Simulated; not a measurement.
# What a trial cell of ScB₃ relaxes into

All numbers below come from DFT r2SCAN, scalar-relativistic, plane waves, PAW. Cutoff 500 eV, Γ-centred k mesh, Gaussian smearing, no spin polarisation in the final step.

The start puts ScB₃ on the Cu3Au (L1_2) structure type (Pm-3m, No. 221), with Sc in place of Au, B in place of Cu, at a guessed volume.

```xyz
4
Lattice="3.3577 0.0000 0.0000 0.0000 3.3577 0.0000 0.0000 0.0000 3.3577" Properties=species:S:1:pos:R:3 pbc="T T T"
Sc    0.0000    0.0000    0.0000
B     0.0000    1.6788    1.6788
B     1.6788    0.0000    1.6788
B     1.6788    1.6788    0.0000
```

Cell and atoms relax at zero pressure; the relaxation can't lower the symmetry of the start. After a coarse first stage the cell is made exact in the group found at 0.06 Å.

(1) Which crystal results?

(2) What are its volume, density and gap?

Results:

(1) It keeps Pm-3m (No. 221). The result has the Cu3Au (L1_2) structure. Conventional cell: a = 3.321 Å. Sc is coordinated by 12 B at 2.35 Å; B is coordinated by 4 Sc at 2.35 Å and 8 B at 2.35 Å.

```
Sc B
1.0
     3.32132    0.00000    0.00000
     0.00000    3.32132    0.00000
     0.00000    0.00000    3.32132
Sc B
1 3
Direct
  0.00000 0.00000 0.00000
  0.00000 0.50000 0.50000
  0.50000 0.00000 0.50000
  0.50000 0.50000 0.00000
```

(2) The volume per atom is 9.16 Å³ and the density is 3.51 g/cm³. The gap on the 14×14×14 mesh is 0 eV (a metal).

The final run used a 14×14×14 mesh on its 4-atom cell and 0.10 eV smearing. A later test with randomly moved atoms lowered the energy by 948 meV/atom on a coarse mesh, so it isn't stable against such moves and is likely a saddle point held by symmetry. The steps took of the order of 40 core-seconds in all.

Cost: 6 runs of about 15 core-minutes in all, on Intel Xeon Platinum 8488C (Sapphire Rapids) (shared hosts).